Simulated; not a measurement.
## A decomposition energy, worked out: Ti3Si8Mo

All numbers below come from DFT PBE, scalar-relativistic, plane waves, PAW. Settings: cutoff 420 eV, Γ-centred meshes spaced at most about 0.3 Å⁻¹, and about 0.25 Å⁻¹ or finer for metals (2π included), Gaussian smearing. No spin polarisation.

The zero of energy is the elements' standard structures at the same level; no fitted shifts are applied.

All energies are static (0 K, no zero-point motion).

A trial structure of Ti3Si8Mo (reached from: Ti/Mo ordered on a cell of Si2Mo; relaxed: space group P4/mmm (No. 123), a = 3.201 Å, c = 16.517 Å) has a formation energy of -0.406 eV/atom. At its composition the lowest mixture among the elements and 14 reference phases computed alike (others may be missing) consists of these:

```csv
phase,source,ΔE_f (eV/atom)
Si2Mo (I4/mmm),COD,-0.494
TiSi2 (Cmcm),Materials Project,-0.566
```

Question: Write the balanced decomposition and find its energy per atom, per formula unit and per mole of formula units.

Answer: Balancing Ti, Si and Mo gives Ti3Si8Mo → Si2Mo + 3 TiSi2. The left side holds 12 atoms, and the products take 3/12 (Si2Mo) and 9/12 (TiSi2) of them. The mixture therefore lies at 3/12 × (-0.494) + 9/12 × (-0.566) = -0.548 eV/atom. The reaction energy is -0.548 − (-0.406) = -0.142 eV/atom. Times 12 atoms that is -1.704 eV per Ti3Si8Mo, and times 96.485 it is -164 kJ per mole of Ti3Si8Mo. Decomposition is downhill, so the trial structure is unstable against this mixture.
